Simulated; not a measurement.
# BaTiO3 — ¹³⁷Ba NMR of the central transition

Cell: a COD entry, ions relaxed with PBE at fixed cell.

```yaml
crystal:
  lattice:
    - [3.98410, 0.00000, 0.00000]
    - [0.00000, 2.83705, 2.84580]
    - [0.00000, -2.83705, 2.84580]
  atoms:
    - { symbol: Ba, position: [0.00000, 0.00671, 0.00671] }
    - { symbol: Ti, position: [0.50000, 0.52029, 0.52029] }
    - { symbol: O, position: [0.00000, 0.49180, 0.49180] }
    - { symbol: O, position: [0.50000, 0.49323, 0.98419] }
    - { symbol: O, position: [0.50000, 0.98419, 0.49323] }
```

Sites (sets of like atoms) are named by element and the number of their first atom in this list.

Method: Kohn–Sham DFT, r2SCAN, plane waves and PAW, scalar-relativistic, 500 eV cutoff, Γ-centred 8×8×8 k-points, Fermi–Dirac smearing 0.02 eV.

¹³⁷Ba has I = 3/2 and Q = 236.0 mb (Pyykkö 2018); at 28.2 T its Larmor frequency is ν₀ = 134.3 MHz (from the bare nuclear moment; shielding lowers the observed one by a per cent or two). Only the quadrupole interaction is simulated: positions count from each site's isotropic chemical shift, and J coupling is left out, as are shift anisotropy and dipolar coupling, which fast spinning averages.

Simulated pattern of one Ba site (fast magic-angle spinning, Gaussian broadening 0.2 kHz):

(offset (kHz), height): (-5.196, 0), (-4.963, 4), (-4.730, 9), (-4.496, 9), (-4.263, 11), (-4.030, 23), (-3.797, 27), (-3.564, 30), (-3.331, 33), (-3.098, 38), (-2.865, 55), (-2.632, 100), (-2.399, 80), (-2.165, 74), (-1.932, 81), (-1.699, 92), (-1.466, 69), (-1.233, 57), (-1.000, 50), (-0.767, 45), (-0.534, 41), (-0.301, 37), (-0.067, 14), (0.166, 0)

Problem. Which |C_Q| and η does the pattern imply?

Solution. The pattern spans 4.86 kHz before broadening and its centre of gravity is at -2.10 kHz, which fixes P_Q; the places of the horns and steps fix η. That gives P_Q = 3.36 MHz, |C_Q| = 3.17 MHz and η = 0.61. The sign of C_Q can't be read from the pattern.

Without spin–orbit coupling (the program notes it for Ba) the gradients can shift by some per cent, and by up to a factor of two, as the program warns.

Run time: the run behind this (5 atoms in its input) needed 30 s of wall time on one thread of Intel Xeon Platinum 8488C (Sapphire Rapids), with a peak memory of 0.62 GiB. The command was `dft run input.yaml --threads 1 --pin off --max-ram 3072MiB --backend cpu --events-out ev --progress --plain --runs-dir out`. The host was shared, and the program was a development build.
